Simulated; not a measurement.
## How far is this K2Te from the hull?

Computed with DFT PBE, scalar-relativistic, plane waves, PAW. All cells share a 420 eV cutoff and Γ-centred k meshes spaced at most about 0.3 Å⁻¹ (2π included). No spin polarisation.

Energies over the elements count from the elements' standard structures at the same level, with no fitted energy shifts.

These are static total energies at zero pressure. Spin–orbit coupling, which can matter for Te, is left out. The reference form of Te is held partly by dispersion forces, which this level lacks.

The competitors are the elements and 5 reference phases of this chemical system (from databases or known types: K2Te, K2Te3, K5Te3, KTe, KTe3), relaxed at the same level; other known phases may be missing.

The candidate was reached from: a relaxed cell, shaken at random and relaxed again.

Space group Pnma (No. 62). a = 8.855 Å, b = 5.376 Å, c = 10.592 Å, α = 90.00°, β = 90.00°, γ = 90.00°
```
atom  site  symmetry       x       y       z
   K    4c       .m. 0.9732  0.7500  0.8284
   K    4c       .m. 0.6463  0.2500  0.9290
  Te    4c       .m. 0.2506  0.2500  0.8842
```

Problem. Is it stable, and against what?

Solution. Not the lowest form: another structure of the same formula lies lower. Its formation energy is -1.016 eV/atom. The lowest competing phase at this composition is this:

```csv
phase,space group,source,share of atoms,ΔE_f (eV/atom)
K2Te,Fm-3m (No. 225),Materials Project,1.0000,-1.036
```

The candidate lies 20 meV/atom above this phase. The candidate matches no cell in the subsets of the Crystallography Open Database and the Materials Project at hand. That margin is within the range where metastable phases are often made. Whether it is a true minimum wasn't tested by phonons.
